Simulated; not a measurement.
These are results of DFT PBE, scalar-relativistic, plane waves, PAW, not measurements. Settings: cutoff 420 eV, Γ-centred meshes spaced at most about 0.3 Å⁻¹, and about 0.25 Å⁻¹ or finer for metals (2π included), Gaussian smearing. Collinear spin in cells that started with moments and kept them past the coarse steps, no spin elsewhere.

Each of these unrelaxed guesses is relaxed in cell and atoms within its symmetry. A guess keeps its type if space group and coordination stay and the shape of the cell changes little (axis ratios within about 15 %, angles within 6°); the volume may change.

1. Sc2BiF3

```
CELL_PARAMETERS angstrom
3.40003 0.00000 0.00000
-1.70002 2.94452 0.00000
0.00000 0.00000 8.40279
ATOMIC_POSITIONS crystal
Sc 0.66667 0.33333 0.16667
Sc 0.33333 0.66667 0.83333
Bi 0.00000 0.00000 0.50000
F 0.00000 0.00000 0.00000
F 0.33333 0.66667 0.33333
F 0.66667 0.33333 0.66667
```

2. EuSiF (collinear spin from parallel moments)

```
CELL_PARAMETERS angstrom
4.25741 0.00000 0.00000
-2.12871 3.68703 0.00000
0.00000 0.00000 7.30625
ATOMIC_POSITIONS crystal
Eu 0.00000 0.00000 0.00000
Eu 0.00000 0.00000 0.50000
Si 0.33333 0.66667 0.25000
Si 0.66667 0.33333 0.75000
F 0.33333 0.66667 0.75000
F 0.66667 0.33333 0.25000
```

3. Cs3LaF2

```
CELL_PARAMETERS angstrom
4.18007 0.00000 0.00000
0.00000 4.18007 0.00000
0.00000 0.00000 10.44829
ATOMIC_POSITIONS crystal
Cs 0.00000 0.00000 0.66665
Cs 0.00000 0.00000 0.33671
Cs 0.50000 0.50000 0.83578
La 0.50000 0.50000 0.16816
F 0.00000 0.00000 0.98798
F 0.50000 0.50000 0.50472
```

Q: Which keep their type?

A: Guess 2 keeps its type.

```tsv
guess	kept	start group	end group	V start (Å³/atom)	V end	b/a and c/a, end over start	nearest neighbours start	nearest neighbours end
1	no	P-3m1	P-3m1	14.0	15.1	1.00, 0.71	Bi 6, F 6, Sc 6	Bi 14, F 7/12, Sc 4
2	yes	P6_3/mmc	P6_3/mmc	19.1	20.8	1.00, 1.14	Eu 12, F 3, Si 3	Eu 12, F 3, Si 3
3	no	P4mm	P4mm	30.4	39.4	1.00, 1.67	Cs 10, F 10, La 10	Cs 4/5/9, F 4/5, La 5
```

Neighbours count within 15 % of an atom's shortest distance; end groups are read at 0.02 Å (0.05 Å in metals).

Spin–orbit coupling, which can matter for Bi, is left out. A magnetic state wasn't ruled out in cells without spin, among them Cs3LaF2 P4mm. The 4f shell of Eu is treated without a Hubbard U, which places its levels poorly. Another magnetic order may lie lower. Cells relaxed within their symmetry can be saddle points.

In counts of neighbours, a slash parts the counts of unlike sites.

Cost: 3 of the runs behind this (PBE cell relaxation; inputs of 6 atoms) took 63 s to 3.5 min of wall time each, on one thread of various Arm Neoverse and Intel Xeon processors. Launch command: `dft run input.yaml --threads 1 --pin off --max-ram 2560MiB --backend cpu --events-out ev --progress --plain --runs-dir out`. The hosts were shared, so the times are rough. The program was a development build.
